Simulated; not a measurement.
TlInSe$_{2}$, a known structure type with other elements, at an estimated volume

```xyz
8
Lattice="-4.0560 4.0560 3.4377 4.0560 -4.0560 3.4377 4.0560 4.0560 -3.4377" Properties=species:S:1:pos:R:3 pbc="T T T"
Tl    0.0000    0.0000    1.7188
Tl    0.0000    0.0000    5.1565
Se    1.4602    5.5162    0.0000
Se    2.5959    1.4602    0.0000
Se    2.5959   -1.4602    3.4377
Se    1.4602    2.5959    3.4377
In    0.0000    4.0560    1.7188
In    4.0560    0.0000    1.7188
```

Level: PBE, no spin polarisation; 420 eV; 5×5×5 Γ-centred mesh; fermi-dirac occupations (width 0.1 eV); the program, fixed geometry.

**Question.** Describe some of the short contacts.

**Answer.** Se–In at 2.69 Å: least valence density 0.37 e/Å³ and ELF 0.40 there. Tl–Tl at 3.44 Å: least valence density 0.09 e/Å³ and ELF 0.09 there, a closed-shell (ionic or weak) contact. Tl–Se at 3.44 Å: least valence density 0.10 e/Å³ and ELF 0.12 there, a closed-shell (ionic or weak) contact. These are pseudo-fields; inside the PAW spheres they differ from the all-electron ones.

**Question.** Is it stable against the elements?

**Answer.** -0.51 eV an atom against the elements' usual phases (free molecules for gases, crystals otherwise, with no correction for O₂ or N₂), so it is bound against them; other compounds may still compete. Relaxing would lower it.

**Question.** What does the stress say?

**Answer.** The pressure is 0.2 GPa (compression positive), so with the atoms held at these fractions the cell is close to zero pressure.

**Question.** Which atom feels the largest force, and which way?

**Answer.** The largest is on Se5 (and as large on other atoms): 0.50 eV/Å, components (0.35, 0.35, 0.00). It makes 40° with the line to a nearest neighbour, In7 at 2.69 Å, pointing towards it.

**Question.** Is there a gap, and of what kind?

**Answer.** The gap is 0.56 eV, direct at the points sampled.

**Question.** How is the charge shared?

**Answer.** Bader charges in e: Tl +0.53, In +0.99, Se -0.76. In the mean In gives up most and Se takes most.

**Question.** Which orbitals make up the band edges?

**Answer.** Within 0.7 eV of the edges, the states project mainly on Se p (72 %) and Tl s (22 %) below the gap and on Se p (35 %), In s (30 %) and Tl p (21 %) above it.

Origin: a known structure type with other elements, at an estimated volume, so it need not be a known compound. Caveats: no spin-orbit coupling, which can shift this gap by tenths of an eV; the mesh misses a band edge that the path finds.

Time and hardware: the run behind this (8 atoms in its input) needed 79 s of wall time on one thread (processor not recorded). The program was a development build.
